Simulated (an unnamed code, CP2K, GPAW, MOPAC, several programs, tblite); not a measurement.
# Ga2SbP from cheap methods to r2SCAN, part 2 of 2

Aim: run Ga2SbP through methods of unlike cost and see what each gets.

Several programs; a static lattice, no spin polarisation.

**7. GLLB-SC (model potential, GPAW 26.7.0)**

GLLB-SC adds a derivative discontinuity to the Kohn-Sham gap; it has no energy to relax with.

run.py

```python
import json
from ase import Atoms
from gpaw import GPAW, PW, FermiDirac

atoms = Atoms(['P', 'Ga', 'Sb', 'Ga'],
              cell=[[4.092622, 0.0, 0.0], [0.0, 4.092622, 0.0], [0.0, 0.0, 5.803493]],
              scaled_positions=[[-0.0, 0.0, 0.0], [0.0, 0.5, 0.775965], [0.5, 0.5, 0.5], [0.5, 0.0, 0.224035]],
              pbc=True)
calc = GPAW(mode=PW(400), xc='GLLBSC', kpts={'size': (4, 4, 4), 'gamma': True},
            occupations=FermiDirac(0.02), maxiter=100, legacy_gpaw=True, txt='gpaw.txt')
atoms.calc = calc
res = {'energy': atoms.get_potential_energy(force_consistent=True)}
res['electrons'] = calc.get_number_of_electrons()
res['k'] = calc.get_ibz_k_points().tolist()
res['levels'] = [calc.get_eigenvalues(kpt=i).tolist() for i in range(len(res['k']))]
points = [[0.0, 0.0, 0.0], [0.0, 0.5, 0.0], [0.5, 0.5, 0.0], [0.0, 0.0, 0.5], [0.0, 0.5, 0.5], [0.5, 0.5, 0.5]]
bands = calc.fixed_density(kpts=points, symmetry='off', nbands=round(res['electrons']) // 2 + 6, convergence={'bands': -2}, txt='bands.txt')
res['points'] = [bands.get_eigenvalues(kpt=i).tolist() for i in range(len(points))]
homo, lumo = bands.get_homo_lumo()
potential = calc.hamiltonian.xc.response.calculate_discontinuity_potential(homo, lumo)
res['discontinuity'] = bands.hamiltonian.xc.response.calculate_discontinuity(potential)
json.dump(res, open('results.json', 'w'))
print('free energy (eV):', round(res['energy'], 5))
```

On the command line:

```bash
$ python run.py
```

What it wrote, cut to the lines that bear on the results:

```text
[...]
  mode: {ecut: 400.0,
[...]
    cutoffs:
[...]
  Cutoff energy: 400.000 eV
[...]
  Total Charge: 0.000000
[...]
Number of atoms: 4
[...]
Number of bands in calculation: 20
Number of valence electrons: 26
[...]
iter:   1   -17.228903
[...]
iter:  15   -17.568632c  -8.55c -4.94c
Converged after 15 iterations.
Dipole moment: (0.000000, 0.000000, -0.000000) |e|*Ang
Energy contributions relative to reference atoms: (reference = -291178.467630)
Kinetic:        +67.263403
Potential:      -59.774220
External:        +0.000000
XC:             -25.457257
Entropy (-ST):   -0.000001
Local:           +0.399442
SIC:             +0.000000
--------------------------
Free energy:    -17.568633
Extrapolated:   -17.568632
GLLBSC response reference energy: 4.68502 eV (from HOMO)
[...]
 Kpt  Band  Eigenvalues  Occupancy
  0    11      4.68499    1.99989
  0    12      4.68499    1.99989
  0    13      5.06404    0.00021
  0    14      5.76265    0.00000
  1    11      4.10632    2.00000
  1    12      4.10632    2.00000
  1    13      5.58797    0.00000
  1    14      6.43563    0.00000
Fermi level: 4.88116
Gap: 0.379 eV
Transition (v -> c):
  (s=0, k=0, n=12, [0.00, 0.00, 0.00]) -> (s=0, k=0, n=13, [0.00, 0.00, 0.00])
No difference between direct/indirect transitions
free energy (eV): -17.56863
```

Kohn-Sham gap 0.38 eV; with the derivative discontinuity of 0.15 eV the gap is 0.53 eV.

**8. r2SCAN (plane waves, the unnamed code)**

input.yaml

```yaml
crystal:
  lattice:
    - [4.0926218737, 0.0, 0.0]
    - [0.0, 4.0926218737, 0.0]
    - [0.0, 0.0, 5.80349258]
  atoms:
    - { symbol: P, position: [0.0, 0.0, 0.0] }
    - { symbol: Ga, position: [0.0, 0.5, 0.7759653733] }
    - { symbol: Sb, position: [0.5, 0.5, 0.5] }
    - { symbol: Ga, position: [0.5, 0.0, 0.2240346267] }
kpoints:
  mp_grid: { grid: [6, 6, 4] }
  band_path:
    path:
      - [0.0, 0.0, 0.0]
      - [0.0, 0.5, 0.0]
      - [0.5, 0.5, 0.0]
      - [0.0, 0.0, 0.5]
      - [0.0, 0.5, 0.5]
      - [0.5, 0.5, 0.5]
    npoints: 1
hamiltonian:
  xc: r2scan
scf:
  occupations: { method: fermi_dirac, width: 0.02 }
  n_extra_bands: 5
output:
  forces: true
  stress: true
  eigenvalues: true
```

On the command line:

```bash
$ dft run input.yaml --threads 2 --pin off --max-ram 2764MiB --backend cpu --events-out ev --progress --plain --runs-dir out
```

What it wrote, cut to the lines that bear on the results:

```text
Warning: RAYON_NUM_THREADS=2 ignored (pool sized by the plan → 2); use --threads N
scf.n_extra_bands = 5 over 23 filled bands (N_el = 46.0): the run solves 28 bands
[...]
[... 1 set-up line as earlier in the session ...]
Pseudopotential: P, paw, valence charge 5, recommended cutoff 500 eV (meta_gga), P.paw
Pseudopotential: Ga, paw, valence charge 13, recommended cutoff 500 eV (meta_gga), Ga.paw
Pseudopotential: Sb, paw, valence charge 15, recommended cutoff 500 eV (meta_gga), Sb.paw
Functional definition: r2SCAN
[...]
Crystal: 4 atoms, lattice volume = 97.206 Å³
Basis set: ecut = 500 eV, 2477 PW (Γ), exchange–correlation on 120×120×180 points (64 copies of the dense FFT grid, shifted against one another)
Bands: 28, of which v1, the nominal top of the filled ones, is band 23 counted from 1 (22 counted from 0)
Symmetry: 8 space group operations
[... 1 set-up line as earlier in the session ...]
[...]
SCF iter   7: F=-14840.018993 eV  HF=-14840.018993 eV  |F-HF|=7.46e-9  |Δ(HF+E_count)|=   3.31e-7  Δρ=3.01e-6  dr2=1.05e-8  dr2_τ=3.86e-10  ethr=2.17e-10  ⟨swp⟩=10.5  Hψ=4082  notcnv=0
[...]
NSCF: frozen V_eff on 6 k-points
SCF converged after 7 iterations
Free energy (F): -14840.018993 eV
[...]
E sigma→0 (E₀):  -14840.018993 eV
Entropy (-TS):   -0.000000 eV (-0.000 meV/atom)
Fermi energy:    7.767995 eV
[...]
--- Forces (eV/Å), atoms counted from 1 ---
  atom   1  P      0.00000000     0.00000000     0.00000000
  atom   2  Ga    -0.00000000     0.00000000     0.00067625
  atom   3  Sb     0.00000000     0.00000000     0.00000000
  atom   4  Ga    -0.00000000     0.00000000    -0.00067625
[...]
--- Stress (GPa, compression-positive) ---
       -0.025660       0.000000      -0.000000
        0.000000      -0.025660       0.000000
       -0.000000       0.000000      -0.024159
  P = ⅓ Tr σ = -0.0252 GPa (-0.252 kbar)
--- Band table (eV; the first three rows and the last of 30) ---
[... band rows left out ...]
[...]
```

Run time: 11 s. Hardware: 2 threads of Arm Neoverse V2, shared host; peak memory 0.5 GiB.

Gap 0.49 eV; pressure 0.0 GPa.

An earlier relaxation at this level, not shown, gives 24.30 Å³ an atom.

Further single points at scaled volumes (its own cell, shape and fractional coordinates held; logs not shown):

| volume (Å³/atom) | energy (meV/atom, from the lowest) |
| --- | --- |
| 22.84 | 20.4 |
| 23.57 | 4.8 |
| 24.30 | 0.0 |
| 25.03 | 4.5 |
| 25.76 | 16.7 |

A third-order Birch-Murnaghan fit gives V₀ = 24.29 Å³ an atom and B₀ = 67 GPa, with shape and fractional coordinates held.

**9. GFN2-xTB (tblite): no result**

run.py

```python
import json
from ase import Atoms
from ase.build import make_supercell
from ase.units import Bohr, GPa, Hartree
from tblite.interface import Calculator

atoms = Atoms(['P', 'Ga', 'Sb', 'Ga'],
              cell=[[4.092622, 0.0, 0.0], [0.0, 4.092622, 0.0], [0.0, 0.0, 5.803493]],
              scaled_positions=[[-0.0, 0.0, 0.0], [0.0, 0.5, 0.775965], [0.5, 0.5, 0.5], [0.5, 0.0, 0.224035]],
              pbc=True)
cluster = make_supercell(atoms, [[2, 0, 0], [0, 2, 0], [0, 0, 2]])
calc = Calculator('GFN2-xTB', cluster.numbers, cluster.positions / Bohr, lattice=cluster.cell[:] / Bohr, periodic=cluster.pbc)
calc.set('temperature', 0.02 / Hartree)
calc.set('max-iter', 150)
res = calc.singlepoint()
levels = res.get('orbital-energies') * Hartree
nv = round(res.get('orbital-occupations').sum() / 2)
cells = len(cluster) // len(atoms)
out = {'energy_per_cell': res.get('energy') * Hartree / cells, 'homo': levels[nv - 1], 'lumo': levels[nv],
       'stress': (-res.get('virial') * Hartree / cluster.get_volume() / GPa).tolist(), 'charges': res.get('charges')[:len(atoms)].tolist(), 'electrons': 2 * nv / cells}
json.dump(out, open('results.json', 'w'))
for key, value in out.items():
    print(key, value)
```

On the command line:

```bash
$ python run.py
```

What it wrote:

```text
[... start of the log left out ...]
    123     -57.55690224932  -3.8954577E-02   3.5256297E-01
    124     -57.55599126613   9.1098319E-04   3.5235149E-01
    125     -57.57172093849  -1.5729672E-02   3.5193845E-01
    126     -57.55974501115   1.1975927E-02   3.4931388E-01
    127     -57.31729572189   2.4244929E-01   3.6265696E-01
    128     -57.53284414744  -2.1554843E-01   4.5091236E-01
    129     -57.51350735826   1.9336789E-02   4.3008210E-01
    130     -57.52582070170  -1.2313343E-02   3.1132284E-01
    131     -57.52918606675  -3.3653650E-03   4.2580533E-01
    132     -57.50869078534   2.0495281E-02   3.4914334E-01
    133     -57.53000844850  -2.1317663E-02   3.9123471E-01
    134     -57.62352076393  -9.3512315E-02   3.3784220E-01
    135     -57.54336135337   8.0159411E-02   3.5043033E-01
    136     -57.52865238053   1.4708973E-02   3.8192466E-01
    137     -57.49689841341   3.1753967E-02   3.3607351E-01
    138     -57.56379134136  -6.6892928E-02   4.1288600E-01
    139     -57.55123499095   1.2556350E-02   3.8465483E-01
    140     -57.56208633241  -1.0851341E-02   4.3387048E-01
    141     -57.55667979074   5.4065417E-03   4.4416081E-01
    142     -57.57058641530  -1.3906625E-02   4.0489374E-01
    143     -57.56962428119   9.6213411E-04   4.1960714E-01
    144     -57.56962550424  -1.2230475E-06   4.1960139E-01
    145     -57.37995841594   1.8966709E-01   6.6525985E-01
    146     -57.51891551082  -1.3895709E-01   2.6190178E-01
    147     -57.56696693525  -4.8051424E-02   4.2802546E-01
    148     -57.56683212326   1.3481199E-04   4.1680243E-01
    149     -57.57000457290  -3.1724496E-03   4.1022803E-01
    150     -57.55804157631   1.1962997E-02   3.9463140E-01
------------------------------------------------------------

tblite.exceptions.TBLiteRuntimeError: SCF not converged in 150 cycles
```

The run did not converge.

**10. The ladder**

Run the same way but not shown above: PM7, PBE/DZVP, PBE.

Gap and time are those of the single point on the reference cell; the volume comes from each method's relaxation, or else from its energy curve; the modulus is at fixed shape. Times are rough (shared host). GLLB-SC's gap includes its derivative discontinuity.

```
           method                 kind  gap (eV)  volume (Å³/atom)  B₀ (GPa)  atoms computed  CPU time
              PM6       semi-empirical         –                 –         –              32         –
              PM7       semi-empirical         –                 –         –              32         –
GFN1-xTB (tblite)        tight binding      0.00             27.21        60              32         –
         PBE/DZVP          small basis      0.12             25.49        53               4         –
  PBE/single-zeta          small basis      0.28                 –         –               4         –
          PBE/SZV          small basis      0.66             26.03        57               4         –
       coarse PBE  low cutoff and mesh      0.13                 –         –               4     1.4 s
          GLLB-SC      model potential      0.53                 –         –               4         –
              PBE          plane waves      0.14             25.17        56               4     9.7 s
           r2SCAN          plane waves      0.49             24.30        67               4      21 s
```

**11. Outcome**

What follows sums up all 2 parts.

```
                                               quantity                                             value
                                                 r2SCAN             gap 0.49 eV, 24.30 Å³/atom, B₀ 67 GPa
         gap: nearest and farthest of the other methods  GLLB-SC (+0.03 eV), GFN1-xTB (tblite) (-0.49 eV)
      volume: nearest and farthest of the other methods    PBE/DZVP (+4.9 %), GFN1-xTB (tblite) (+12.0 %)
bulk modulus: nearest and farthest of the other methods       GFN1-xTB (tblite) (-11 %), PBE/DZVP (-22 %)
```

**Reading.** For the gap, of the 6 methods compared (full PBE left aside), GLLB-SC comes nearest to r2SCAN and GFN1-xTB (tblite) is farthest. For the volume, of the 3 methods compared (full PBE left aside), PBE/DZVP comes nearest to r2SCAN and GFN1-xTB (tblite) is farthest. Among the 3 methods compared for the bulk modulus (full PBE left aside), GFN1-xTB (tblite) is nearest to r2SCAN and PBE/DZVP farthest. A minimal basis or a coarse cutoff and mesh shifts results by its own error, so closeness to r2SCAN can be chance. Cluster runs see only the k-points that fold onto the zone centre, so their gaps can miss the band edges. GLLB-SC is compared with its derivative discontinuity added. PM7, PM6 ended in an unphysical state and are left out of the comparison. No volume is given for PBE/single-zeta, coarse PBE, which can hide a larger miss. GFN1-xTB (tblite) disagrees with r2SCAN even on whether there is a gap. r2SCAN is a yardstick, not the truth: it usually gives gaps below the measured ones. Spin-orbit coupling is left out throughout, and with elements this heavy it can close so small a gap.
